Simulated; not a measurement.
Put Ga3As in R3m (No. 160): Ga on 3a, 3a and 3a; As on 3a.

Computed with an electronic-structure code, DFT PBE, scalar-relativistic, plane waves, PAW. Cutoff 420 eV, Γ-centred mesh, Gaussian smearing, no spin polarisation.

Energies over the elements count from the elements' standard structures at the same level, with no fitted energy shifts.

Question: Predict the relaxed structure.

Answer:

Space group R3m:H (No. 160). a = 3.858 Å, b = 3.858 Å, c = 19.546 Å, α = 90.00°, β = 90.00°, γ = 120.00°
```tsv
atom	site	symmetry	x	y	z
Ga	3a	3m	0.0000	0.0000	0.1441
Ga	3a	3m	0.0000	0.0000	0.2997
Ga	3a	3m	0.6667	0.3333	0.0542
As	3a	3m	0.6667	0.3333	0.2197
```

Around Ga on its first site lie 3 As at 2.67 Å, 3 Ga at 2.84 Å and 1 Ga at 3.04 Å; Ga on its second site has 3 As at 2.72 Å, 3 Ga at 2.81 Å and 1 Ga at 3.04 Å; around Ga on its third site lie 6 Ga at 2.81–2.84 Å and 1 As at 3.23 Å; As is surrounded by 6 Ga at 2.67–2.72 Å and 1 Ga at 3.23 Å. Another local minimum with the same sites may exist.

Question: Where does its energy lie, and is it a metal?

Answer: The formation energy is +0.01 eV/atom and the gap on the 12×12×12 mesh of the 4-atom cell is 0 eV (a metal). The formation energy is too near zero to say whether this cell lies below the elements.

The last run used Gaussian smearing of 0.10 eV. For metals, differences of a few meV/atom aren't resolved. The reference form of As is held partly by dispersion forces, which this level lacks. Symmetry constrained the relaxation, so the result can be a saddle point. Another cell of Ga3As relaxed alike, in R-3m, lies 18 meV/atom lower, so this cell isn't the stable form at this level.

Wall time of the runs with 4 atoms in the input, where recorded: PBE single point, 10 s; PBE cell relaxation (3 runs), 4.3 to 13 min each. They ran on one thread of Intel Xeon Platinum 8259CL (Skylake/Cascade Lake). Launch command: `dft run input.yaml --threads 1 --pin off --max-ram 2560MiB --backend cpu --events-out ev --progress --plain --runs-dir out`. This isn't a like-for-like benchmark. The hosts were shared, and the program was a development build.
